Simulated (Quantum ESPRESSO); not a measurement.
# AlO (Pm-3m) in Quantum ESPRESSO: reference runs

How does AlO come out in PBE? The cell is run as given and disturbed.

Program: Quantum ESPRESSO 7.5. These are calculated values, not measurements. Logs are shortened: lines on timing, memory, paths and dates and some standing lists are left out, and cuts for length are marked.

### 1 The crystal as given

The structure is cubic, space group Pm-3m (No. 221). Conventional cell: a = 2.769 Å, b = 2.769 Å, c = 2.769 Å, α = 90.00°, β = 90.00°, γ = 90.00°. Al (site symmetry m-3m) is surrounded by 8 O at 2.40 Å. O (site symmetry m-3m) has 8 Al at 2.40 Å as nearest neighbours.

The cell was built by a generator and needn't be a form met in nature.

### 2 Single point, PBE

Contents of pw.in:

```
&CONTROL
  calculation = 'scf'
  prefix = 'pwscf'
  outdir = './tmp'
  pseudo_dir = './pseudo'
  tprnfor = .true.
  tstress = .true.
  disk_io = 'nowf'
/
&SYSTEM
  ibrav = 0
  nat = 2
  ntyp = 2
  ecutwfc = 55
  ecutrho = 440
  nbnd = 10
  occupations = 'smearing'
  smearing = 'fd'
  degauss = 0.00367493
/
&ELECTRONS
  conv_thr = 4d-10
  electron_maxstep = 120
  mixing_beta = 0.5
/
ATOMIC_SPECIES
Al    26.9815 Al.pbe-n-kjpaw_psl.1.0.0.UPF
O     15.9990 O.pbe-n-kjpaw_psl.0.1.UPF
CELL_PARAMETERS angstrom
   2.7691900000    0.0000000000    0.0000000000
   0.0000000000    2.7691900000    0.0000000000
   0.0000000000    0.0000000000    2.7691900000
ATOMIC_POSITIONS crystal
Al     0.5000000000    0.5000000000    0.5000000000
O      0.0000000000    0.0000000000    0.0000000000
K_POINTS automatic
10 10 10 0 0 0
```

Potentials or basis: SSSP 1.3 efficiency PBE.

The run is started by

```sh
> OMP_NUM_THREADS=1 pw.x -in pw.in > pw.out
```

pw.out:

```text
This program is part of the open-source Quantum ESPRESSO suite
     for quantum simulation of materials; please cite
         "P. Giannozzi et al., J. Phys.:Condens. Matter 21 395502 (2009);
         "P. Giannozzi et al., J. Phys.:Condens. Matter 29 465901 (2017);
         "P. Giannozzi et al., J. Chem. Phys. 152 154105 (2020);
     in publications or presentations arising from this work. More details at

     file Al.pbe-n-kjpaw_psl.1.0.0.UPF: wavefunction(s)  3S 3P renormalized
     file O.pbe-n-kjpaw_psl.0.1.UPF: wavefunction(s)  2P renormalized
     Message from routine setup:
     using ibrav=0 with symmetry is DISCOURAGED, use correct ibrav instead

     G-vector sticks info
     --------------------
     sticks:   dense  smooth     PW     G-vecs:    dense   smooth      PW
     Sum         965     481    149                22335     7881    1419

     Using Slab Decomposition

     bravais-lattice index     =            0
     lattice parameter (alat)  =       5.2330  a.u.
     unit-cell volume          =     143.3029 (a.u.)^3
     number of atoms/cell      =            2
     number of atomic types    =            2
     number of electrons       =         9.00
     number of Kohn-Sham states=           10
     kinetic-energy cutoff     =      55.0000  Ry
     charge density cutoff     =     440.0000  Ry
     scf convergence threshold =      4.0E-10
     mixing beta               =       0.5000
     number of iterations used =            8  plain     mixing
     Exchange-correlation= SLA  PW   PBX  PBC
                           (   1   4   3   4   0   0   0)

     celldm(1)=   5.233011  celldm(2)=   0.000000  celldm(3)=   0.000000
     celldm(4)=   0.000000  celldm(5)=   0.000000  celldm(6)=   0.000000

     crystal axes: (cart. coord. in units of alat)
               a(1) = (   1.000000   0.000000   0.000000 )
               a(2) = (   0.000000   1.000000   0.000000 )
               a(3) = (   0.000000   0.000000   1.000000 )

     reciprocal axes: (cart. coord. in units 2 pi/alat)
               b(1) = (  1.000000  0.000000  0.000000 )
               b(2) = (  0.000000  1.000000  0.000000 )
               b(3) = (  0.000000  0.000000  1.000000 )

     PseudoPot. # 1 for Al read from file:
     Al.pbe-n-kjpaw_psl.1.0.0.UPF
     Pseudo is Projector augmented-wave + core cor, Zval =  3.0
     Generated using "atomic" code by A. Dal Corso  v.5.1
     Shape of augmentation charge: PSQ
     Using radial grid of 1135 points,  6 beta functions with:
                l(1) =   0
                l(2) =   0
                l(3) =   1
                l(4) =   1
                l(5) =   2
                l(6) =   2
     Q(r) pseudized with 0 coefficients

     PseudoPot. # 2 for O  read from file:
     O.pbe-n-kjpaw_psl.0.1.UPF
     Pseudo is Projector augmented-wave + core cor, Zval =  6.0
     Generated using "atomic" code by A. Dal Corso  v.5.0.99 svn rev. 10869
     Shape of augmentation charge: BESSEL
     Using radial grid of 1095 points,  4 beta functions with:
                l(1) =   0
                l(2) =   0
                l(3) =   1
                l(4) =   1
     Q(r) pseudized with 0 coefficients

     atomic species   valence    mass     pseudopotential
     Al                3.00    26.98150     Al( 1.00)
     O                 6.00    15.99900     O ( 1.00)

     48 Sym. Ops., with inversion, found

   Cartesian axes

     site n.     atom                  positions (alat units)
         1        Al     tau(   1) = (   0.5000000   0.5000000   0.5000000  )
         2        O      tau(   2) = (   0.0000000   0.0000000   0.0000000  )

     number of k points=    56  Fermi-Dirac smearing, width (Ry)=  0.0037
                       cart. coord. in units 2pi/alat
        k(    1) = (   0.0000000   0.0000000   0.0000000), wk =   0.0020000
        k(    2) = (   0.0000000   0.0000000   0.1000000), wk =   0.0120000
        k(    3) = (   0.0000000   0.0000000   0.2000000), wk =   0.0120000
        k(    4) = (   0.0000000   0.0000000   0.3000000), wk =   0.0120000
        k(    5) = (   0.0000000   0.0000000   0.4000000), wk =   0.0120000
        k(    6) = (   0.0000000   0.0000000  -0.5000000), wk =   0.0060000
[... 48 lines left out ...]
        k(   55) = (   0.4000000  -0.5000000  -0.5000000), wk =   0.0120000
        k(   56) = (  -0.5000000  -0.5000000  -0.5000000), wk =   0.0020000

     Dense  grid:    22335 G-vectors     FFT dimensions: (  36,  36,  36)

     Smooth grid:     7881 G-vectors     FFT dimensions: (  25,  25,  25)

     Initial potential from superposition of free atoms

     starting charge       8.9977, renormalised to       9.0000
     Starting wfcs are    8 randomized atomic wfcs +    2 random wfcs

     Self-consistent Calculation

     iteration #  1     ecut=    55.00 Ry     beta= 0.50
     Davidson diagonalization with overlap
     ethr =  1.00E-02,  avg # of iterations =  4.7

     total energy              =     -80.99214206 Ry
     estimated scf accuracy    <       0.31989933 Ry
[... 57 lines left out ...]
     iteration # 10     ecut=    55.00 Ry     beta= 0.50
     Davidson diagonalization with overlap
     ethr =  1.31E-11,  avg # of iterations =  2.0

     End of self-consistent calculation

          k = 0.0000 0.0000 0.0000 (  1021 PWs)   bands (ev):

   -10.9139   5.2969   5.8481   5.8481   5.8481  15.9215  15.9215  21.3467
    21.3467  21.3467
[... 93 lines left out ...]
    -9.2057   1.9612   2.5932   6.8469   8.4204  14.6056  15.2516  19.0500
    22.4077  24.0171

          k = 0.0000-0.5000-0.5000 (   992 PWs)   bands (ev):

    -9.1257   2.2989   2.2989   6.8968   7.8373  15.2454  15.2454  18.3061
    23.7604  23.8175

          k = 0.1000 0.1000 0.1000 (   985 PWs)   bands (ev):
[... 66 lines left out ...]
    -9.1512   2.0828   2.7008   6.4737   8.5852  14.4098  14.7759  19.3403
    21.5560  23.7049

          k = 0.1000-0.5000-0.5000 (   996 PWs)   bands (ev):

    -9.0724   2.4122   2.4122   6.5392   8.0168  14.8089  14.8089  18.7948
    22.1710  23.5767

          k = 0.2000 0.2000 0.2000 (   991 PWs)   bands (ev):
[... 41 lines left out ...]
    -9.0036   2.4282   3.0035   5.5997   9.0634  13.5885  13.6962  19.8007
    20.2229  23.2186

          k = 0.2000-0.5000-0.5000 (  1004 PWs)   bands (ev):

    -8.9283   2.7333   2.7333   5.6939   8.5435  13.7103  13.7103  19.7308
    19.9996  23.2720

          k = 0.3000 0.3000 0.3000 (   979 PWs)   bands (ev):
[... 21 lines left out ...]
    -8.8106   2.9278   3.4287   4.6602   9.7855  12.2037  12.6394  17.9004
    21.3878  22.9279

          k = 0.3000-0.5000-0.5000 (   996 PWs)   bands (ev):

    -8.7400   3.1942   3.1942   4.7725   9.3713  12.4021  12.4021  17.4469
    21.4046  23.0684

          k = 0.4000 0.4000 0.4000 (   991 PWs)   bands (ev):
[... 6 lines left out ...]
    -8.6444   3.4226   3.7593   4.0499  10.4340  11.2569  11.7117  16.2916
    22.2863  22.8650

          k = 0.4000-0.5000-0.5000 (   992 PWs)   bands (ev):

    -8.5783   3.6445   3.6445   4.0922  10.3512  11.3391  11.3391  15.5752
    22.5172  22.9709

          k =-0.5000-0.5000-0.5000 (   968 PWs)   bands (ev):

    -8.5139   3.8437   3.8437   3.8437  10.9202  10.9202  10.9202  14.7067
    22.9434  22.9434

     the Fermi energy is    10.2381 ev

!    total energy              =     -81.12130777 Ry
     total all-electron energy =      -636.110982 Ry
     estimated scf accuracy    <          9.5E-12 Ry
     smearing contrib. (-TS)   =      -0.00075246 Ry
     internal energy E=F+TS    =     -81.12055531 Ry

     The total energy is F=E-TS. E is the sum of the following terms:
     one-electron contribution =      -6.83896977 Ry
     hartree contribution      =       9.80326386 Ry
     xc contribution           =      -9.96900955 Ry
     ewald contribution        =     -29.91549050 Ry
     one-center paw contrib.   =     -44.20034935 Ry

     convergence has been achieved in  10 iterations

     Forces acting on atoms (cartesian axes, Ry/au):

     atom    1 type  1   force =     0.00000000    0.00000000    0.00000000
     atom    2 type  2   force =     0.00000000    0.00000000    0.00000000

     Total force =     0.000000     Total SCF correction =     0.000000

     Computing stress (Cartesian axis) and pressure

          total   stress  (Ry/bohr**3)                   (kbar)     P=       -1.78
  -0.00001211   0.00000000   0.00000000           -1.78        0.00        0.00
   0.00000000  -0.00001211   0.00000000            0.00       -1.78        0.00
   0.00000000   0.00000000  -0.00001211            0.00        0.00       -1.78

=------------------------------------------------------------------------------=
   JOB DONE.
=------------------------------------------------------------------------------=
```

It took 9.3 s on 1 thread of Arm Neoverse V2, shared host; peak memory 0.12 GiB.

What came out:

| Item | Value |
| --- | --- |
| Free energy | -1103.7116 eV |
| Pressure | -0.2 GPa |
| Band gap on the k mesh | none (metal or under the smearing width) |

Levels at points of the mesh, in eV from the Fermi level:
```tsv
k point	band 2	band 3	band 4	band 5	band 6	band 7	band 8	band 9
(0.00, 0.00, 0.00)	-4.94	-4.39	-4.39	-4.39	5.68	5.68	11.11	11.11
(0.00, 0.00, -0.50)	-10.20	-3.83	-3.83	0.16	2.19	8.70	9.73	9.73
(0.00, -0.50, -0.50)	-7.94	-7.94	-3.34	-2.40	5.01	5.01	8.07	13.52
(-0.50, -0.50, -0.50)	-6.39	-6.39	-6.39	0.68	0.68	0.68	4.47	12.71
```

Caveat: an odd number of electrons without spin polarisation forces a metal; a magnetic or distorted state may lie lower.

### 3 Single point, PBE (atoms moved at random, drawn with an rms of 0.05 Å)

pw.in: that of step 2 with these lines changed.

```diff
@@ -33,4 +33,4 @@
 ATOMIC_POSITIONS crystal
-Al     0.5000000000    0.5000000000    0.5000000000
-O      0.0000000000    0.0000000000    0.0000000000
+Al     0.4877270000    0.4933840000    0.4958820000
+O      0.0003100000    0.0028710000   -0.0173630000
 K_POINTS automatic
```

Potentials or basis: SSSP 1.3 efficiency PBE.

The run is started by

```sh
> OMP_NUM_THREADS=1 pw.x -in pw.in > pw.out
```

It took 43 s on 1 thread of Arm Neoverse V2, shared host; peak memory 0.19 GiB.

Results (log left out):

```yaml
Free_energy: -1103.7210 eV
Pressure: -0.2 GPa
Largest_force: 0.329 eV/Å
Band_gap_on_the_k_mesh: none (metal or under the smearing width)
```

Forces on the atoms (eV/Å):
```
Al  -0.201 -0.152  0.212
O    0.201  0.152 -0.212
```

Levels at points of the mesh, in eV from the Fermi level:
```csv
k point,band 1,band 2,band 3,band 4,band 5,band 6,band 7,band 8,band 9,band 10
"(0.00, 0.00, 0.00)",-21.15,-4.93,-4.39,-4.39,-4.39,5.69,5.69,11.11,11.11,11.14
"(0.00, 0.00, -0.50)",-20.11,-10.19,-3.84,-3.83,0.17,2.19,8.69,9.74,9.75,13.16
"(0.00, -0.50, -0.50)",-19.37,-7.94,-7.94,-3.34,-2.40,5.01,5.02,8.08,13.49,13.54
"(-0.50, -0.50, -0.50)",-18.76,-6.40,-6.40,-6.40,0.69,0.69,0.70,4.47,12.71,12.72
"(-0.50, 0.00, 0.00)",-20.11,-10.20,-3.84,-3.83,0.17,2.19,8.69,9.74,9.75,13.16
"(0.00, -0.50, 0.00)",-20.11,-10.20,-3.84,-3.83,0.17,2.18,8.69,9.74,9.76,13.15
"(-0.50, 0.00, 0.50)",-19.37,-7.94,-7.94,-3.35,-2.40,5.01,5.02,8.07,13.48,13.53
"(-0.50, 0.50, 0.00)",-19.37,-7.94,-7.94,-3.34,-2.40,5.01,5.02,8.08,13.50,13.63
```

Caveat: an odd number of electrons without spin polarisation forces a metal; a magnetic or distorted state may lie lower.
